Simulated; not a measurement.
# Rb2NaGaF6: the cost of one run

Method: DFT PBE, scalar-relativistic, plane waves, PAW.

## 1. The system as given

Symmetry: Fm-3m, No. 225, cubic system. Conventional cell: a = 8.569 Å, b = 8.569 Å, c = 8.569 Å, α = 90.00°, β = 90.00°, γ = 90.00°. Rb (site symmetry -43m) is surrounded by 12 F at 3.04 Å. Around Na (site symmetry m-3m) lie 6 F at 2.35 Å. Ga (site symmetry m-3m) is surrounded by 6 F at 1.94 Å. F (site symmetry 4mm) is surrounded by 1 Ga at 1.94 Å and 1 Na at 2.35 Å.

Coordinates:

```
CELL_PARAMETERS angstrom
0.00000 4.28453 4.28453
4.28453 0.00000 4.28453
4.28453 4.28453 0.00000
ATOMIC_POSITIONS crystal
Rb 0.75000 0.75000 0.75000
Rb 0.25000 0.25000 0.25000
Na 0.50000 0.50000 0.50000
Ga 0.00000 0.00000 0.00000
F 0.77377 0.22623 0.22623
F 0.22623 0.22623 0.77377
F 0.22623 0.77377 0.77377
F 0.22623 0.77377 0.22623
F 0.77377 0.22623 0.77377
F 0.77377 0.77377 0.22623
```

(A quick probe on a coarse mesh, which set the mesh and smearing, is not shown.)

## 3. The relaxation

File input.yaml:

```yaml
crystal:
  lattice:
    - [0.0, 4.284531, 4.284531]
    - [4.284531, 0.0, 4.284531]
    - [4.284531, 4.284531, 0.0]
  atoms:
    - { symbol: Rb, position: [0.75, 0.75, 0.75] }
    - { symbol: Rb, position: [0.25, 0.25, 0.25] }
    - { symbol: Na, position: [0.5, 0.5, 0.5] }
    - { symbol: Ga, position: [0.0, 0.0, 0.0] }
    - { symbol: F, position: [0.773772, 0.226228, 0.226228] }
    - { symbol: F, position: [0.226228, 0.226228, 0.773772] }
    - { symbol: F, position: [0.226228, 0.773772, 0.773772] }
    - { symbol: F, position: [0.226228, 0.773772, 0.226228] }
    - { symbol: F, position: [0.773772, 0.226228, 0.773772] }
    - { symbol: F, position: [0.773772, 0.773772, 0.226228] }
basis:
  ecutwfc: 420
kpoints:
  mp_grid: { grid: [6, 6, 6] }
hamiltonian:
  xc: pbe
scf:
  occupations: { method: gaussian, width: 0.02 }
output:
  forces: true
  stress: true
  eigenvalues: true
relax:
  adjacent_minimum: "off"
  f_tol: 0.01
  max_steps: 80
  cell: { stress_tol: 0.05 }
```

Run with:

```sh
$ dft run input.yaml --threads 1 --pin off --max-ram 2560MiB --backend cpu --events-out ev --progress --plain --runs-dir out
```

**Question.** How long does this run take on 1 thread of Oxide Virtual Turin-like (Zen 5), shared host, and how much memory does it need?

About 29 s, with a peak of 0.53 GiB.
